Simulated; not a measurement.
Recipe of this trial structure of Al₄W: random cell by space group and Wyckoff sites (F-43m, No. 216). Its size is a rough estimate.

```
Al W
1.0
     0.00000    3.49711    3.49711
     3.49711    0.00000    3.49711
     3.49711    3.49711    0.00000
Al W
4 1
Direct
  0.63001 0.63001 0.63001
  0.63001 0.63001 0.10996
  0.63001 0.10996 0.63001
  0.10996 0.63001 0.63001
  0.25000 0.25000 0.25000
```

These are results of DFT PBE, scalar-relativistic, plane waves, PAW, not measurements. Cutoff 420 eV, Gaussian smearing, Γ-centred meshes. Cell and atoms relax first on a coarse mesh and then on a finer one. In between, the cell is made exact in the group found at 0.06 Å. In metals the finer mesh still leaves noise of several meV/atom or more. The steps can't lower the symmetry of their start. No spin polarisation.

A guess keeps its type if space group and coordination stay and the shape of the cell changes little (axis ratios within about 15 %, angles within 6°); the volume may change.

Q: Will the relaxed cell still be of the starting type?

A: It keeps its type. The symmetry stays F-43m (No. 216). The volume per atom grows by 8.6 %, from 17.1 to 18.6 Å³. The shortest distance goes from 2.37 Å (Al–Al) to 2.54 Å (Al–Al). Counting neighbours within 15 % of an atom's shortest distance, the start has Al 6, W 12 and the end Al 6, W 12.

The zero of energy is the elements' standard structures at the same level; no fitted shifts are applied.

Q: At what energy does it end?

A: +0.50 eV/atom. The separate elements lie lower, so it is unstable against them.

The last run used a 10×10×10 mesh for its 5-atom cell and Gaussian smearing of 0.10 eV. These runs have no spin–orbit coupling, which can matter for W. A structure relaxed within its symmetry needn't be a true minimum. Another cell of Al4W relaxed alike, in Im-3m, lies 0.47 eV/atom lower, so this cell isn't the stable form at this level.

Wall-clock times with 5 atoms in the input, where recorded: PBE single point, 1.3 s; PBE cell relaxation (3 runs), 6.9 to 22 s each. They ran on one thread of Arm Neoverse V2. Launch command: `dft run input.yaml --threads 1 --pin off --max-ram 2560MiB --backend cpu --events-out ev --progress --plain --runs-dir out`. The times give a sense of scale, and aren't a controlled comparison. The hosts were shared, and the program was a development build.
